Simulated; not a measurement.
Method: DFT PBE, scalar-relativistic, plane waves, PAW. Settings: cutoff 420 eV, Γ-centred meshes spaced at most about 0.3 Å⁻¹ (2π included), Gaussian smearing. No spin polarisation.

Each guess is relaxed in cell and atoms at zero pressure, on a coarse mesh first where it starts far from rest and then on a converged one. The steps can't lower the symmetry of the start, but it can rise. Energies are static (0 K, no zero-point motion).

Two unrelaxed guesses for SnGe2Se3:

A.

```
Sn Ge Se
1.0
     8.50218    0.00000    0.00000
     0.00000    4.20988    0.00000
    -0.84347    0.00000    8.46024
Sn Ge Se
2 4 6
Direct
  0.95333 0.25000 0.78667
  0.04667 0.75000 0.21333
  0.62000 0.25000 0.12000
  0.28667 0.25000 0.45333
  0.38000 0.75000 0.88000
  0.71333 0.75000 0.54667
  0.85600 0.25000 0.35600
  0.18933 0.25000 0.02267
  0.52267 0.25000 0.68933
  0.14400 0.75000 0.64400
  0.47733 0.75000 0.31067
  0.81067 0.75000 0.97733
```

B.

```
Sn Ge Se
1.0
     4.14810    0.00000    0.00000
    -2.07405    3.59236    0.00000
     0.00000    0.00000   10.16072
Sn Ge Se
1 2 3
Direct
  0.00000 0.00000 0.50000
  0.66667 0.33333 0.83333
  0.33333 0.66667 0.16667
  0.33333 0.66667 0.66667
  0.66667 0.33333 0.33333
  0.00000 0.00000 0.00000
```

Question: Where do they end, and which end is lower?

Answer: B ends lower, by 7 meV/atom. A: P2_1/m at 25.2 Å³/atom → P2_1/m at 25.5 Å³/atom; B: P-3m1 at 25.2 Å³/atom → P-3m1 at 24.3 Å³/atom. Counting Se atoms around Ge and Sn (those within 1.25 times the shortest such distance or 1.15 times the sum of covalent radii, 1.27 where that leaves under three; a plus sign parts nearer from farther groups; the shortest distance is added where it exceeds 1.18 times the sum of covalent radii), the end of A has Sn 1+4, Ge 1+4 and the end of B has Sn 6, Ge 6 from 2.9 Å. End of A. Conventional cell: a = 8.563 Å, b = 4.139 Å, c = 8.635 Å, β = 92.2°. Sn is surrounded by 1 Se at 2.75 Å and 4 Se at 3.01–3.04 Å; Ge on its first site has 1 Se at 2.53 Å and 4 Se at 2.87–2.89 Å; Se on its first site has 1 Ge at 2.53 Å, 2 Ge at 2.87 Å and 2 Sn at 3.04 Å; 3 more sites not described. End of B. Conventional cell: a = 4.092 Å, c = 10.072 Å. Around Sn lie 6 Se at 3.00 Å; Ge has 6 Se at 2.85 Å; around Se on a site of symmetry -3m lie 6 Ge at 2.85 Å; 1 more site not described.

Cells without such a test can be saddle points. Shaken at random and relaxed again, the end of B falls into a cell with Sn and Ge ordered on rock salt sites, space group Cm (No. 8), 12 meV/atom lower and the lowest form computed, so it is a saddle point or a shallow minimum. No dispersion correction is applied, so the spacing and binding between layers, chains or molecules are poorly described (P2_1/m), and this can change margins and order among such cells. Some candidate types were left out of the draw beforehand, so a known form may be missing.
